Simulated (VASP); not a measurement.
Crystal: CdO.

```xyz
4
Lattice="3.6000 0.0000 0.0000 -1.8000 3.1177 0.0000 0.0000 0.0000 5.6000" Properties=species:S:1:pos:R:3 pbc="T T T"
Cd    0.0000    2.0785    0.0000
Cd    1.8000    1.0392    2.8000
O     0.0000    2.0785    2.1280
O     1.8000    1.0392    4.9280
```

Measurements of this composition are mostly on another form, of space group No. 225.

* Program: VASP 6.6.1
* Task: relaxation of cell and atoms
* Functional: LDA
* Potentials or basis: VASP PAW LDA potentials, release 64 (Cd, O)
* Cutoff: 600 eV
* k mesh: 8 × 8 × 5
* Occupations: fermi-dirac, width 0.05 eV
* Spin: no spin polarisation

At the start: pressure 0.2 GPa; volume 15.71 Å³/atom.

How do energy, volume and symmetry change on relaxing?

Over 13 steps the energy falls by 6.3 meV/atom and the volume is 15.69 Å³/atom (-0.2 %); space group P6_3mc (No. 186, to 0.05 Å).

The path:
```
step  energy change (eV)  largest force (eV/Å)  pressure (GPa)  volume (Å³)
   1              0.0000                0.4218            0.18        62.85
   2             -0.0191                0.1344           -0.21        63.00
   3             -0.0238                0.0166           -0.21        62.96
   4             -0.0238                0.0241           -0.19        62.96
   5             -0.0240                0.0218            0.10        62.79
   6             -0.0240                0.0211            0.09        62.79
   7             -0.0241                0.0161            0.08        62.80
   8             -0.0245                0.0001            0.01        62.82
   9             -0.0247                0.0288           -0.13        62.85
  10             -0.0247                0.0259           -0.11        62.84
  11             -0.0249                0.0187           -0.11        62.81
  12             -0.0250                0.0039           -0.08        62.75
  13             -0.0250                0.0014           -0.03        62.74
```

Final structure:
```yaml
crystal:
  lattice:
    - [3.60113, 0.00000, 0.00000]
    - [-1.80056, 3.11867, 0.00000]
    - [0.00000, 0.00000, 5.58685]
  atoms:
    - { symbol: Cd, position: [0.33333, 0.66667, 0.99387] }
    - { symbol: Cd, position: [0.66667, 0.33333, 0.49387] }
    - { symbol: O, position: [0.33333, 0.66667, 0.38613] }
    - { symbol: O, position: [0.66667, 0.33333, 0.88613] }
```

The LDA cell relaxation behind this (4 atoms in its input) took 2.4 min of wall time on one MPI rank of AMD EPYC 9R45 (Zen 5). Launch command: `mpirun -np 1 vasp_std > vasp.out`. The host was shared with other jobs, which can slow a run.
